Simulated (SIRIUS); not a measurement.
Crystal: CuO.

```xyz
2
Lattice="0.0000 2.3273 2.3273 2.3273 0.0000 2.3273 2.3273 2.3273 0.0000" Properties=species:S:1:pos:R:3 pbc="T T T"
Cu    0.0000    0.0000    0.0000
O     1.1636    1.1636    1.1636
```

Measurements of this composition are mostly on another form, of space group No. 15.

Program: SIRIUS 7.12.0. Alike in all runs: task single point; potentials or basis PseudoDojo 0.4.1 PBE standard (scalar relativistic); no spin polarisation; cell as given; k mesh 10 × 10 × 10; cutoff (eV) 1254; smearing fermi-dirac 0.05 eV.

Problem. Order these runs on this cell by their pressure, lowest first.
A. level PBE+U; U Cu d U = 4 eV; form of the Hubbard term simplified (Dudarev); hubbard projectors orthogonalised atomic orbitals; start of the occupations the program's own
B. level PBE+U; U Cu d U = 8 eV; form of the Hubbard term simplified (Dudarev); hubbard projectors orthogonalised atomic orbitals; start of the occupations the program's own
C. level PBE

Solution. C (-9.8 GPa), A (-7.6 GPa), B (-4.5 GPa).

Caveats: an odd number of electrons without spin polarisation forces a metal; a magnetic or distorted state may lie lower; the run has no spin polarisation; U without spin polarisation on a metal has little footing (some runs).

Wall times with 2 atoms in the input: PBE single point, 49 s; PBE+U single point (2 runs), 60 to 65 s each. They ran on one thread of AMD EPYC 7R32 (Zen 2). The times give a sense of scale, and aren't a controlled comparison. The hosts were shared, so the times are rough.
